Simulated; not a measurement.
## Bands of HgI2

```yaml
crystal:
  lattice:
    - [0.00000, 3.87162, 3.87162]
    - [3.87162, 0.00000, 3.87162]
    - [3.87162, 3.87162, 0.00000]
  atoms:
    - { symbol: Hg, position: [0.00000, 0.00000, 0.00000] }
    - { symbol: I, position: [0.25000, 0.25000, 0.25000] }
    - { symbol: I, position: [0.75000, 0.75000, 0.75000] }
```

Atoms are numbered in the order listed.

The conventional cell has a = 7.743 Å, b = 7.743 Å, c = 7.743 Å, α = 90.00°, β = 90.00°, γ = 90.00°. Around Hg (atom 1) lie 8 I at 3.35 Å. Around I (atom 2) lie 4 Hg at 3.35 Å.

The cell was built from the fluorite type and relaxed in the same program, and has space group Fm-3m; it needn't be a known or the stable phase.

No spin–orbit coupling, which matters for the heavy atoms here.

Method: DFT, PBE, all-electron LAPW, scalar-relativistic.

Sampling and basis: a Γ-centred 11×11×11 k mesh, Fermi–Dirac smearing of 0.08 eV, basis error target 1 meV/atom, no spin polarisation.

Points in fractions of the reciprocal vectors of this cell: Γ (0, 0, 0), X (0.5, 0, 0.5), U (0.625, 0.25, 0.625), K (0.375, 0.375, 0.75), L (0.5, 0.5, 0.5), W (0.5, 0.25, 0.75). The path joins them by straight lines in the order Γ–X–U–K–Γ–L–W–X; legs that retrace an earlier one aren't tabulated. Energies are in eV from the Fermi level.

Is there a gap?

none: bands cross the Fermi level, a metal.

List the levels between -8 and 6 eV at the symmetry points.


Γ: -6.25 (×3), -6.00 (×2), -1.91 (×3), -1.82, -0.88 (×3), 3.61 (×3)
X: -6.09 (×3), -5.99, -5.88, -4.79, -3.14 (×2), -0.13 (×2), -0.03, 0.00, 4.26
U: -6.11, -6.07, -6.04, -6.00, -5.96, -4.72, -2.93, -2.87, -0.89, -0.51, -0.05, 0.32, 5.27, 5.48, 5.99
K: -6.11, -6.07, -6.04, -6.00, -5.96, -4.72, -2.93, -2.87, -0.89, -0.51, -0.05, 0.32, 5.27, 5.48, 5.99
L: -6.18 (×2), -6.00 (×2), -5.95, -3.93, -2.12, -2.05 (×2), -1.39 (×2), 0.95, 5.34 (×2)
W: -6.09, -6.05, -6.01 (×3), -4.78, -3.30, -1.89 (×2), -0.15, 0.02, 0.35, 5.05, 5.61 (×2)

Timing: the run behind this (3 atoms in its input) needed 71 s on one thread of Arm Neoverse V1, with a peak memory of 0.53 GiB. The command was `dft run input.yaml --threads 1 --pin off --max-ram 3072MiB --backend cpu --events-out ev --progress --plain --runs-dir out`. The host was shared, and the program was a development build.
